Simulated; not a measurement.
CSnHH (chair-type functionalised monolayer), relaxed with r2SCAN: 4 runs, each a calculation of independent-particle optics. The sheet's in-plane cell has a = 3.576 Å, b = 3.576 Å (γ = 120.0°), and its outermost atoms lie 3.48 Å apart along the normal. C is surrounded by 1 H at 1.10 Å and 3 Sn at 2.17 Å; Sn is surrounded by 1 H at 1.72 Å and 3 C at 2.17 Å; H is surrounded by 1 C at 1.10 Å; H is surrounded by 1 Sn at 1.72 Å. No spin polarisation and no zero-point or thermal motion; the cell was built from a prototype and may be hypothetical.

```
CELL_PARAMETERS angstrom
3.57573 0.00000 0.00000
-1.78786 3.09667 0.00000
0.00000 0.00000 30.63173
ATOMIC_POSITIONS crystal
C 0.33333 0.66667 0.33718
Sn 0.66667 0.33333 0.31551
H 0.33333 0.66667 0.37294
H 0.66667 0.33333 0.25932
```
Periodic in the plane only; c spans the vacuum.

On meshes this coarse, single peaks can be features of the mesh. No local fields, no excitons; the zone sum runs over the cells of the mesh, and ε∞ includes the bands left out of the spectrum. Up to four peaks are listed, those above 15 % of the tallest and inside the complete range; the four can differ from row to row. Rows marked drawn have settings drawn at random (some not listed).

| functional | k mesh | broadening (eV) | scissors (eV) | range (eV) | settings | direct gap on the mesh before scissors (eV) | ε∞ xx | ε∞ yy | ε∞ zz | complete up to (eV) | tallest peaks of mean ε₂ (eV) |
| --- | --- | --- | --- | --- | --- | --- | --- | --- | --- | --- | --- |
| PBE | 6×6×1 | 0.1 | 0.00 | 0–15 | chosen | 2.26 | 1.80 | 1.80 | 1.45 | 15.0 | 4.90 6.45 7.05 7.30 |
| r2SCAN | 6×6×1 | 0.1 | 0.00 | 0–15 | chosen | 2.60 | 1.72 | 1.72 | 1.41 | 15.0 | 5.30 6.95 7.55 7.95 |
| PBE | 6×6×1 | 0.1 | 0.89 (to HSE06) | 0–15 | chosen | 2.26 | 1.69 | 1.69 | 1.41 | 15.0 | 5.80 7.35 7.95 8.20 |
| PBEsol | 6×6×1 | 0.15 | 0.00 | 2–20 | drawn | 2.26 | 1.82 | 1.82 | 1.46 | 20.0 | 4.85 6.45 6.95 8.30 |

A sheet's ε refers to the whole height of the cell: ε − 1 falls as one over that height, zz lacks the depolarisation, and means are over the plane.

No spin-orbit coupling is included; it can move band edges with weight on the heavy atoms by tenths of an eV.

Run times: 4 timed runs behind this (inputs of 4 atoms) took 17 to 36 s of wall time each, on 2 threads of AMD EPYC 7R13 (Zen 3). Launch command: `dft run input.yaml --threads 2 --pin off --max-ram 20275MiB --backend cpu --events-out ev --progress --plain --runs-dir out`. The hosts were shared, so the times are rough. The program was a development build.
